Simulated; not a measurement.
Method: PBE, scalar-relativistic; no spin polarisation; PAW, 420 eV, Γ-centred 10×10×10 mesh, 0.05 eV Gaussian smearing; PAW files: the program's generated set soft_2.

A crystal of composition XAs, relaxed at this level of theory, gives this pattern between 10° and 80°.

Cu Kα1 powder pattern (kinematic, no thermal factors).
```
2θ (°)  relative intensity
 25.45                 100
 42.16                  76
 49.89                  47
 61.14                  12
 67.32                  19
 77.06                  25
```

Task: Which lattice and cell does the pattern come from?

Result: Cubic, space group F-43m (No. 216), a = 6.058 Å, b = 6.058 Å, c = 6.058 Å, α = 90.00°, β = 90.00°, γ = 90.00°. The line positions fix the lattice at most, not the space group, and lines under 1 % of the strongest aren't listed; this is the group of the computed cell.

A compound XAs has these computed properties.

| Quantity | Value |
| --- | --- |
| Band gap | zero (metallic) |
| Density of states at the Fermi level | 0.69 states/(eV·atom) |
| Bader charges | X 1.52; As -1.52 e |
| Formation energy from the elements (0 K, uncorrected) | -0.45 eV/atom |
| Bulk modulus (Birch–Murnaghan) | 75 GPa |
| Pressure derivative B0′ | 4.1 |

Sites: X on 4a, As on 4d.

Task: Which element is X?
A. Mo
B. Nb
C. Y
D. Zr

Result: D. X is Zr, so the compound is ZrAs.

The start was a prototype's sites filled with these elements. The Crystallography Open Database lists the compound in space group P63/mmc, so this is a trial structure.

The cell is a metal with an odd number of electrons, and spin polarisation wasn't tried.

Time and hardware: 8 of the runs behind this (PBE single point; inputs of 2 atoms) took 1.7 to 18 s of wall time each (median 2 s), on 2 threads of Arm Neoverse V2. Launch command: `dft run input.yaml --threads 2 --pin off --max-ram 2662MiB --backend cpu --events-out ev --progress --plain --runs-dir out`. The hosts were shared, and the program was a development build.
